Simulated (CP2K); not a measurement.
Crystal: ZrO.

```
Zr O
1.0
     3.44330    0.00000    0.00000
    -1.50526    3.09685    0.00000
     0.00000    0.00000    2.61994
Zr O
1 1
Direct
  0.00000 0.00000 0.00000
  0.50000 0.50000 0.00000
```

The cell was built by a generator and needn't be a form met in nature.

Base run:

* Program: CP2K 2026.2
* Functional: HLE16
* Potentials or basis: GTH_POTENTIALS Zr GTH-PBE-q12, O GTH-PBE-q6; DZVP-MOLOPT-SR-GTH basis
* Density cutoff: 8163 eV
* k mesh: 9 × 9 × 10
* Occupations: fermi-dirac, width 0.05 eV
* Spin: no spin polarisation

Its results: band gap on the k mesh none (metal or under the smearing width); pressure 26.4 GPa.

Task: The run is repeated on the same cell with these changes: functional from HLE16 to PBE. What comes out?

Result: Band gap on the k mesh none (metal or under the smearing width); pressure 62.2 GPa.

Caveats: the basis of atomic orbitals isn't converged, which shifts pressures, moduli and gaps; the potentials were made for a functional far from this one (some runs); the potentials were made for another functional, which shifts forces and pressure (some runs); the pressure on the cell as given is tens of GPa (some runs).

Wall time of the runs with 2 atoms in the input: PBE band structure, 2 min; HLE16 band structure, 2.4 min. They ran on one thread of Arm Neoverse N1. Launch command: `OMP_NUM_THREADS=1 cp2k.psmp -i zro_bands.inp -o zro_bands.out`. The times give a sense of scale, and aren't a controlled comparison. The hosts were shared with other jobs.
